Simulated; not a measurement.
The guess for Si5P2 was proposed by analogy with related compounds (P-3m1, No. 164). Its size is a guess.

```yaml
crystal:
  lattice:
    - [3.60000, 0.00000, 0.00000]
    - [-1.80000, 3.11769, 0.00000]
    - [0.00000, 0.00000, 11.45000]
  atoms:
    - { symbol: Si, position: [0.33333, 0.66667, 0.30500] }
    - { symbol: Si, position: [0.66667, 0.33333, 0.69500] }
    - { symbol: Si, position: [0.00000, 0.00000, 0.40000] }
    - { symbol: Si, position: [0.00000, 0.00000, 0.60000] }
    - { symbol: Si, position: [0.00000, 0.00000, 0.00000] }
    - { symbol: P, position: [0.33333, 0.66667, 0.10800] }
    - { symbol: P, position: [0.66667, 0.33333, 0.89200] }
```

Computed with DFT PBE, scalar-relativistic, plane waves, PAW. Cutoff 420 eV, Gaussian smearing, Γ-centred meshes. Cell and atoms relax first on a coarse mesh, the cell is then made exact in the group found at 0.06 to 0.08 Å, and last on a converged mesh; the steps can't lower the symmetry of their start. No spin polarisation.

A guess keeps its type if space group and coordination stay and the shape of the cell changes little (axis ratios within about 15 %, angles within 6°); the volume may change.

Q: Does this structure survive the relaxation?

A: It keeps its type. The symmetry stays P-3m1 (No. 164). The volume per atom grows by 4.4 %, from 18.4 to 19.2 Å³. The shortest distance goes from 2.26 Å (Si–P) to 2.27 Å (Si–P). The ratio c/a of the conventional cell changes by a factor of 0.90. Counting neighbours within 15 % of an atom's shortest distance, the start has P 4, Si 4/6 and the end P 4, Si 4/6.

The last run used a 12×12×4 mesh (in the run's order of axes) for its 7-atom cell and Gaussian smearing of 0.10 eV. A later test with randomly moved atoms came back to the same energy, though modes that don't fit the test's cell weren't probed. Another cell of the same search, in P-3m1, lies 52 meV/atom lower, so this cell isn't the stable form at this level.

In counts of neighbours, a slash parts the counts of unlike sites.

Time and hardware: 3 of the runs behind this (PBE cell relaxation; inputs of 7 to 14 atoms) took 20 s to 2.3 min of wall time each, on one thread of Intel Xeon at 2.5 GHz (Skylake/Cascade Lake). Launch command: `dft run input.yaml --threads 1 --pin off --max-ram 2560MiB --backend cpu --events-out ev --progress --plain --runs-dir out`. The hosts were shared, and the program was a development build.
